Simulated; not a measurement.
# Notes on CuHgSeBr

```
CELL_PARAMETERS angstrom
9.94599 -0.10512 -0.01790
-0.04443 4.40374 -0.01234
-0.01624 -0.02649 9.02789
ATOMIC_POSITIONS crystal
Br 0.26097 0.97725 0.45530
Br 0.70072 0.96271 0.53419
Cu 0.11666 0.06087 0.23325
Cu 0.40092 0.92602 0.21598
Cu 0.59121 0.96965 0.78695
Cu 0.91524 0.98193 0.80998
Br 0.26120 0.99498 0.00784
Br 0.73862 0.04865 0.98308
Se 0.00985 0.52933 0.78045
Se 0.47722 0.47701 0.75964
Se 0.50832 0.46140 0.24748
Se 0.99350 0.48820 0.24366
Hg 0.23131 0.41026 0.79282
Hg 0.76551 0.54173 0.24581
Hg 0.99389 0.53019 0.51292
Hg 0.48057 0.55735 0.49502
```

The numbers come from plane-wave PAW DFT: r2SCAN, no spin polarisation, 500 eV, 2×4×2 (shifted by 0, 0, 0.5 steps) k points, fermi-dirac occupations (width 0.0956 eV). Nothing was relaxed.

(1) Give the Bader charges.

(2) What do density and ELF say about some of the short contacts?

(3) Which atom feels the largest force, and which way?

(4) Metal or insulator? Give the gap.

(5) What does the stress say?

Origin: a strained cell with displaced atoms, so it need not be a known compound. Caveats: an odd or shifted mesh can miss the band edges, so this level's true gap may be smaller; no spin-orbit coupling, which can shift this gap by tenths of an eV; atoms or cell far from equilibrium.

Results:

(1) Bader charges in e: Cu +0.49, Hg +0.43 to +0.46, Se -0.44 to -0.32, Br -0.60 to -0.52. In the mean Cu gives up most and Br takes most.

(2) Cu–Se at 2.24 Å: least valence density 0.61 e/Å³ and ELF 0.27 there. Se–Hg at 2.28 Å: least valence density 0.84 e/Å³ and ELF 0.50 there. Cu–Br at 2.32 Å: least valence density 0.51 e/Å³ and ELF 0.22 there. Both are smooth PAW fields, read partly inside the augmentation spheres.

(3) The largest is on Hg14: 3.63 eV/Å, components (-3.62, -0.05, -0.33). It makes 171° with the line to a nearest neighbour, Se12 at 2.28 Å, pointing away from it.

(4) The gap on the k mesh is 1.32 eV; the mesh may miss the band edges, so the true gap of this level can be smaller.

(5) The pressure is 6.0 GPa (compression positive), so with the atoms held at these fractions the cell would first expand; the forces are large, so a full relaxation may end otherwise. The principal stresses 1.4, 7.9, 8.9 GPa differ, so its shape would change too.

The run behind this (16 atoms in its input) took 6.2 min of wall time on 2 threads (processor not recorded). The program was a development build.
